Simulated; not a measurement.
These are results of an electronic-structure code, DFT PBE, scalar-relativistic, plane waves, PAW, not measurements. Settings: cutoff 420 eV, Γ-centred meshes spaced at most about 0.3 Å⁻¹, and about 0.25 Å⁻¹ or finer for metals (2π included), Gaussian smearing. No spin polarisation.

All energies are static (0 K, no zero-point motion).

Two forms of BiSb₄ were relaxed alike.

A.

```yaml
crystal:
  lattice:
    - [4.42281, 0.00000, 0.00000]
    - [0.00000, 4.42281, 0.00000]
    - [0.00000, 0.00000, 8.26002]
  atoms:
    - { symbol: Sb, position: [0.00000, 0.50000, 0.69309] }
    - { symbol: Sb, position: [0.50000, 0.00000, 0.69309] }
    - { symbol: Sb, position: [0.00000, 0.50000, 0.30691] }
    - { symbol: Sb, position: [0.50000, 0.00000, 0.30691] }
    - { symbol: Bi, position: [0.00000, 0.00000, 0.00000] }
```

B.

```yaml
crystal:
  lattice:
    - [-4.41024, 4.41024, 1.98050]
    - [4.41024, -4.41024, 1.98050]
    - [4.41024, 4.41024, -1.98050]
  atoms:
    - { symbol: Sb, position: [0.32468, 0.15339, 0.47807] }
    - { symbol: Sb, position: [0.15339, 0.67532, 0.82872] }
    - { symbol: Sb, position: [0.67532, 0.84661, 0.52193] }
    - { symbol: Sb, position: [0.84661, 0.32468, 0.17128] }
    - { symbol: Bi, position: [0.00000, 0.00000, 0.00000] }
```

**Question.** Which form is favoured at zero pressure, and by what margin per atom?

**Answer.** They are level within the accuracy (under 1 meV/atom apart). A has space group P4/mmm (No. 123), 32.3 Å³/atom and no gap on its mesh; B has space group I4/m (No. 87), 30.8 Å³/atom and no gap. Counting Sb atoms around Bi (those within 1.25 times the shortest such distance or 1.15 times the sum of covalent radii, 1.27 where that leaves under three; a plus sign parts nearer from farther groups), A has Bi 8 and B has Bi 4+8. B holds Sb–Sb chains (shortest 2.93 Å); in A the shortest Sb–Sb distance is 3.13 Å, near bonding range too. Even the lower one lies +0.16 eV/atom against the reference forms of the elements (uncorrected), so neither is stable at this level. Both come from invented guesses. The lowest form computed isn't among them: it has space group R-3m (No. 166), 31.1 Å³/atom and lies 112 meV/atom below the best shown.

The k mesh leaves some 4 meV/atom of noise in the energy of each metallic cell. Spin–orbit coupling, which can matter for Bi and Sb, is left out. Cells relaxed within their symmetry can be saddle points. Some structure types and database cells were kept out of the candidates from the start, so a known form may be missing.
